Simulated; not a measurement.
ZnF₂ as a 1T monolayer at its r2SCAN geometry, run at 2 levels of theory. Spin-unpolarised throughout. Whether this structure exists isn't addressed.

The HSE06 input:
```yaml
crystal:
  lattice:
    - [3.117029947, 0.0, 0.0]
    - [-1.5585149735, 2.6994271184, 0.0]
    - [0.0, 0.0, 27.7026456712]
  atoms:
    - { symbol: Zn, position: [0.0, 0.0, 0.3248787176] }
    - { symbol: F, position: [0.3333333333, 0.6666666667, 0.3597997621] }
    - { symbol: F, position: [0.6666666667, 0.3333333333, 0.2899576731] }
  periodic: [true, true, false]
kpoints:
  mp_grid: { grid: [6, 6, 1] }
  band_path:
    path: [[0.0, 0.0, 0.0], [0.5, 0.0, 0.0], [0.3333333333, 0.3333333333, 0.0]]
    npoints: 1
hamiltonian:
  xc: hse06
scf:
  occupations: { method: fixed }
  n_extra_bands: 4
output:
  forces: true
  stress: true
  eigenvalues: true
```

Main results, then, where recorded, the levels near the gap in eV from the Fermi energy (columns number the bands from 0), one row a point of the path (Γ, M, K):
```
Crystal: 3 atoms, lattice volume = 233.095 Å³
Symmetry: 12 space group operations
Space group: P-3m1 (ITA 164)
```
```
Basis set: ecut = 420 eV, 4509 PW (Γ)
k-points: 7 of 36
Exchange kernel: α = 0.2500, screened, ω = 0.2079 Å⁻¹, Wigner–Seitz truncation, v(0) = 1043.9366 eV·Å³, q-mesh 6×6×1
hybrid outer 1: dexx = +1.548e-2 eV, tail = 6.71e-5 eV
hybrid outer 2: dexx = +7.194e-7 eV, tail = 2.52e-8 eV, Δε = 4.81e-3 eV, ΔF = 1.23e-2 eV/Å
hybrid outer 3: dexx = +4.694e-10 eV, tail = 2.04e-9 eV, Δε = 7.86e-5 eV, ΔF = 1.37e-4 eV/Å
hybrid SCF converged: 3 outer / 16 inner (+2 warm-up)
Free energy (F): -4936.683352 eV
Fermi energy:    -10.708102 eV
--- Forces (eV/Å), atoms counted from 1 ---
  atom   1  Zn      0.00000      0.00000      0.00000
  atom   2  F       0.00000      0.00000      0.02632
  atom   3  F       0.00000      0.00000    -0.02632
--- 2D stress c σ (N/m, compression-positive) ---
        0.917633       0.000000       0.000000
        0.000000       0.917633       0.000000
        0.000000       0.000000       0.000000
  P = ½ c Tr σ = 0.9176 N/m
```
```tsv
band_10	band_11	band_12	band_13	band_14	band_15
-1.192	0.000	0.000	7.168	9.970	10.746
-1.616	-0.369	-0.009	11.634	13.022	14.542
-2.192	-0.341	-0.341	12.244	15.176	15.320
```

The HSE06 gap is direct at Γ: 7.17 eV.

PBE0. Against the first input these blocks differ (the band path and keys that only write files left aside):
```yaml
hamiltonian:
  xc: pbe0
```

```
Basis set: ecut = 420 eV, 4509 PW (Γ)
k-points: 7 of 36
Exchange kernel: α = 0.2500, full range, Wigner–Seitz truncation, v(0) = 13887.0308 eV·Å³, q-mesh 6×6×1
hybrid outer 1: dexx = +1.950e-2 eV, tail = 7.38e-5 eV
hybrid outer 2: dexx = +1.101e-6 eV, tail = 3.01e-8 eV, Δε = 5.82e-3 eV, ΔF = 1.00e-2 eV/Å
hybrid outer 3: dexx = +5.091e-10 eV, tail = 7.75e-10 eV, Δε = 8.07e-5 eV, ΔF = 1.15e-4 eV/Å
hybrid SCF converged: 3 outer / 17 inner (+2 warm-up)
Free energy (F): -4936.971923 eV
Fermi energy:    -11.121116 eV
--- Forces (eV/Å), atoms counted from 1 ---
  atom   1  Zn      0.00000      0.00000      0.00000
  atom   2  F       0.00000      0.00000      0.01538
  atom   3  F       0.00000      0.00000    -0.01538
--- 2D stress c σ (N/m, compression-positive) ---
        0.826044       0.000000       0.000000
        0.000000       0.826044       0.000000
        0.000000       0.000000       0.000000
  P = ½ c Tr σ = 0.8260 N/m
```
```tsv
band_10	band_11	band_12	band_13	band_14	band_15
-1.198	0.000	0.000	7.929	10.670	11.245
-1.624	-0.374	-0.010	12.414	13.791	15.287
-2.202	-0.345	-0.345	13.026	15.949	16.095
```

PBE0 gives a direct gap of 7.93 eV at Γ. At this geometry PBE0 finds +0.8 N/m, compression counted positive: its own equilibrium area is larger. (The program warns that its thresholds are loose for a hybrid's stress.)

Totals of different functionals can't be compared.

The meshes of the hybrids are coarse, so their gaps aren't converged to the digits shown.

Wall-clock times with 3 atoms in the input: PBE band structure, 3.4 s on 2 threads; r2SCAN relaxation, 6.6 s on one NVIDIA H100 GPU, with 2 threads; PBE relaxation, 15 s on one NVIDIA H100 GPU, with 2 threads; PBE0 single point, 19 s on one NVIDIA H100 GPU, with 2 threads; HSE06 single point, 21 s on one NVIDIA H100 GPU, with 2 threads. They ran on 2 threads of AMD EPYC 7R13 (Zen 3), plus one NVIDIA H100 GPU for 4 of the runs. This isn't a like-for-like benchmark. The hosts were shared, and the program was a development build.
